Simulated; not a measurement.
The calculation used DFT PBE, scalar-relativistic, plane waves, PAW. Settings: cutoff 420 eV, Γ-centred meshes spaced at most about 0.3 Å⁻¹, and about 0.25 Å⁻¹ or finer for metals (2π included), Gaussian smearing. Spin is collinear in cells that carry moments; the others ran without spin or lost their moments.

Each guess is relaxed in cell and atoms at zero pressure, on a coarse mesh first where it starts far from rest and then on a converged one. The steps can't lower the symmetry of the start, but it can rise. Energies are static (0 K, no zero-point motion).

Two unrelaxed guesses for Sc3B2Sb:

Guess 1.

```yaml
crystal:
  lattice:
    - [4.36523, 0.00000, 0.00000]
    - [0.00000, 4.36523, 0.00000]
    - [0.00000, 0.00000, 6.50792]
  atoms:
    - { symbol: Sc, position: [0.50000, 0.00000, 0.84796] }
    - { symbol: Sc, position: [0.00000, 0.50000, 0.84796] }
    - { symbol: Sc, position: [0.50000, 0.50000, 0.73193] }
    - { symbol: B, position: [0.50000, 0.00000, 0.57800] }
    - { symbol: B, position: [0.00000, 0.50000, 0.57800] }
    - { symbol: Sb, position: [0.00000, 0.00000, 0.18689] }
```

Guess 2.

```yaml
crystal:
  lattice:
    - [4.45705, 0.00000, 0.00000]
    - [0.00000, 4.45705, 0.00000]
    - [0.00000, 0.00000, 5.33199]
  atoms:
    - { symbol: Sc, position: [0.00000, 0.50000, 0.00000] }
    - { symbol: Sc, position: [0.50000, 0.00000, 0.00000] }
    - { symbol: Sc, position: [0.00000, 0.00000, 0.50000] }
    - { symbol: B, position: [0.50000, 0.50000, 0.65128] }
    - { symbol: B, position: [0.50000, 0.50000, 0.34872] }
    - { symbol: Sb, position: [0.50000, 0.50000, 0.00000] }
```

Question: Which guess leads to the lower structure, and by how much?

Answer: Guess 1 ends lower, by 0.95 eV/atom. Guess 1: P4mm at 20.7 Å³/atom → P4/mmm at 18.9 Å³/atom; Guess 2: P4/mmm at 17.7 Å³/atom → P4/mmm at 27.0 Å³/atom. Counting B or Sb atoms around Sc (for each partner element, those within 1.25 times its shortest distance or 1.15 times the sum of covalent radii, where it is the nearest in units of that sum or under 1.3; a plus sign parts groups by distance over the sum of covalent radii; the shortest distance is added where it exceeds 1.18 times the sum of covalent radii; a slash parts the counts of unlike sites), the end of guess 1 has Sc 2+4/4+4 and the end of guess 2 has Sc 2/8 from 3.8 Å. The end of guess 2 holds B–B pairs (shortest 1.53 Å); in the end of guess 1 the shortest B–B distance is 3.47 Å. End of guess 1. Conventional cell: a = 4.914 Å, c = 4.694 Å. Around Sc on a site of symmetry mmm lie 2 B at 2.35 Å, 4 Sb at 3.40 Å and 8 Sc at 3.40–3.47 Å; around B lie 4 Sc at 2.35–2.46 Å and 2 Sb at 2.46 Å; Sb has 4 B at 2.46 Å and 12 Sc at 3.40–3.47 Å; 1 more site not described. End of guess 2. Conventional cell: a = 5.231 Å, c = 5.926 Å. Sc on a site of symmetry mmm has 2 Sb at 2.62 Å, 4 B at 3.42 Å, 4 Sc at 3.70 Å and 4 Sc at 3.95 Å; around B lie 1 B at 1.53 Å, 1 Sb at 2.20 Å, 4 Sc at 3.42 Å, 1 Sb at 3.73 Å and 4 Sc at 3.78 Å; around Sb lie 2 B at 2.20 Å and 4 Sc at 2.62 Å; 1 more site not described.

Ends held by symmetry can be saddle points. Neither end is the lowest form computed: that has space group P4/mmm (No. 123) and lies 0.34 eV/atom below the better end. Even the lowest of the cells shown lies +0.21 eV/atom against the elements. These runs have no spin–orbit coupling, which can matter for Sb. Another magnetic order may lie lower. Some candidate types were left out of the draw beforehand, so a known form may be missing.
